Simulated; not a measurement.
Theory: DFT PBE, scalar-relativistic, plane waves, PAW. All cells share a 420 eV cutoff and Γ-centred k meshes spaced about 0.3 Å⁻¹ or finer (0.25 for metals, 2π included). No spin polarisation.

Structures of BaCdCl₄, relaxed with PBE:

A.

```cif
data_structure
_symmetry_space_group_name_H-M 'Cmmm'
_symmetry_Int_Tables_number 65
_cell_length_a 9.4394
_cell_length_b 9.5737
_cell_length_c 4.3634
_cell_angle_alpha 90.000
_cell_angle_beta 90.000
_cell_angle_gamma 90.000
_cell_volume 394.31
loop_
_atom_site_label
_atom_site_type_symbol
_atom_site_symmetry_multiplicity
_atom_site_Wyckoff_symbol
_atom_site_fract_x
_atom_site_fract_y
_atom_site_fract_z
_atom_site_occupancy
Ba1 Ba 2 a 0.00000 0.00000 0.00000 1
Cd1 Cd 2 c 0.50000 0.00000 0.50000 1
Cl1 Cl 4 h 0.22335 0.00000 0.50000 1
Cl2 Cl 4 i 0.50000 0.17745 0.00000 1
```

B.

```cif
data_structure
_symmetry_space_group_name_H-M 'I-42m'
_symmetry_Int_Tables_number 121
_cell_length_a 6.9423
_cell_length_b 6.9423
_cell_length_c 8.0277
_cell_angle_alpha 90.000
_cell_angle_beta 90.000
_cell_angle_gamma 90.000
_cell_volume 386.90
loop_
_atom_site_label
_atom_site_type_symbol
_atom_site_symmetry_multiplicity
_atom_site_Wyckoff_symbol
_atom_site_fract_x
_atom_site_fract_y
_atom_site_fract_z
_atom_site_occupancy
Ba1 Ba 2 b 0.00000 0.00000 0.50000 1
Cd1 Cd 2 a 0.00000 0.00000 0.00000 1
Cl1 Cl 8 i 0.70444 0.29556 0.68409 1
```

With PBE the energies per atom relative to A are: B −39 meV.

Question: Does r2SCAN, as single points on these cells at 500 eV, keep the order?

Answer: The order stays B < A.

```tsv
cell	group	coarse PBE screen (meV/atom, to 10)	PBE, fine mesh (meV/atom)	r2SCAN at the PBE cell (meV/atom)	r2SCAN pressure (GPa)	gap PBE (eV)	gap r2SCAN (eV)
A	Cmmm	0	0	0	-0.8	3.15	3.74
B	I-42m	-40	-39	-45	-0.8	3.71	4.30
```

Energies count from A, gaps are read on the mesh, and pressure is positive in compression.

Kohn–Sham gaps at this level usually fall short of measured ones. With atoms moved at random, A and B came back.

Wall times, where recorded: r2SCAN single point (2 runs, 6 atoms), 20 to 28 s each on one thread; PBE cell relaxation (2 runs, 6 atoms), 39 to 74 s each on one thread; PBE phonon run, 12 min on 3 threads. They ran on Arm Neoverse V2. Launch command of the longest: `dft run input.yaml --threads 3 --pin off --max-ram 7680MiB --backend cpu --events-out ev --progress --plain --runs-dir out`. This isn't a like-for-like benchmark. The hosts were shared with other jobs. The program was a development build.
